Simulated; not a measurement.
## Nb₂O₅ at a changed volume — ¹⁷O NMR of the central transition

Cell: a structure deposited in the COD, relaxed with PBE at fixed cell and then changed (volume scaled by 0.94, ions relaxed).

Space group C2/c (No. 15); a = 12.4701, b = 4.7804, c = 5.4465 Å, β = 105.05°.

| site | Wyckoff | site symmetry | x | y | z |
| --- | --- | --- | --- | --- | --- |
| Nb | 8f | 1 | 0.6376 | 0.2597 | 0.2438 |
| O5 | 8f | 1 | 0.3968 | 0.9384 | 0.0486 |
| O9 | 8f | 1 | 0.7940 | 0.0794 | 0.3699 |
| O13 | 4e | 2 | 0.5000 | 0.4262 | 0.2500 |

One atom of each set is listed; the run and its k-mesh use a cell of 14 atoms with edges of 6.68, 6.68, 5.45 Å.

The numbers come from a DFT calculation (PBE, plane waves and PAW, scalar-relativistic, 420 eV cutoff, Γ-centred 5×5×5 k-points, Fermi–Dirac smearing 0.02 eV).

¹⁷O has I = 5/2 and Q = -25.58 mb (Pyykkö 2018); at 18.8 T its Larmor frequency is ν₀ = 108.6 MHz. Only the quadrupole interaction is simulated: positions count from each site's isotropic chemical shift, and J coupling is left out, as are shift anisotropy and dipolar coupling, which fast spinning averages.

The O sites: O5 (4 atoms; 2 Nb at 1.81–2.02 Å, angle 149°; also 1 Nb at 3.29 Å); O9 (4 atoms; 3 Nb at 1.93–2.19 Å); O13 (2 atoms; 2 Nb at 1.90 Å, angle 130°).

Fitted components of the simulated spectrum:

```csv
component,|C_Q| (MHz),η
A,0.772,0.23
B,1.35,0.86
C,1.83,0.30
```

Problem. Which site most likely gives which component?

Solution. By the calculation, A is O5, B is O13, C is O9. Like point charges on the first shell alone (each adding as 1/d³) would give another order (O9 < O13 < O5): the covalent part of each bond and the atoms beyond the first shell count as well.

Without spin–orbit coupling (the program notes it for Nb) the gradients can shift by some per cent, and by up to a factor of two, as the program warns. At this changed cell the PBE pressure is 15 GPa.

Time and hardware: the run behind this (14 atoms in its input) took 20 s of wall time on 4 threads of Intel Xeon Platinum 8488C (Sapphire Rapids), with a peak memory of 0.87 GiB. The command was `dft run input.yaml --threads 4 --pin off --max-ram 8192MiB --backend cpu --events-out ev --progress --plain --runs-dir out`. The host was shared, so the time is rough. The program was a development build.
